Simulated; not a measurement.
Theory: DFT PBE, scalar-relativistic, plane waves, PAW. Settings: cutoff 420 eV, Γ-centred meshes spaced at most about 0.3 Å⁻¹, and about 0.25 Å⁻¹ or finer for metals (2π included), Gaussian smearing. No spin polarisation.

All energies are static (0 K, no zero-point motion).

Question: Which of these relaxed structures of La₆N is the lowest in energy?
A.

Space group P4/mmm (No. 123). a = 3.807 Å, b = 3.807 Å, c = 15.500 Å, α = 90.00°, β = 90.00°, γ = 90.00°
| atom | site | symmetry | x | y | z |
| --- | --- | --- | --- | --- | --- |
| La | 2h | 4mm | 0.5000 | 0.5000 | 0.8458 |
| La | 1a | 4/mmm | 0.0000 | 0.0000 | 0.0000 |
| La | 2g | 4mm | 0.0000 | 0.0000 | 0.6624 |
| La | 1d | 4/mmm | 0.5000 | 0.5000 | 0.5000 |
| N | 1c | 4/mmm | 0.5000 | 0.5000 | 0.0000 |

B.

Space group P-31c (No. 163). a = 6.592 Å, b = 6.592 Å, c = 12.398 Å, α = 90.00°, β = 90.00°, γ = 120.00°
```tsv
atom	site	symmetry	x	y	z
La	12i	1	0.6673	0.6503	0.6347
N	2c	3.2	0.6667	0.3333	0.7500
```

Answer: A. The other, B, lies 17 meV/atom higher. Counting La atoms around N (those within 1.25 times the shortest such distance or 1.15 times the sum of covalent radii, 1.27 where that leaves under three; a plus sign parts nearer from farther groups): A has N 2+4; B has N 6. Both come from invented guesses. The lowest form computed isn't among them: it has space group P-3m1 (No. 164), 32.3 Å³/atom and lies 12 meV/atom below the best shown.

For metals, differences of a few meV/atom aren't resolved. Cells relaxed within their symmetry can be saddle points. Some types were kept out of the candidates beforehand, so the set may lack a known form.
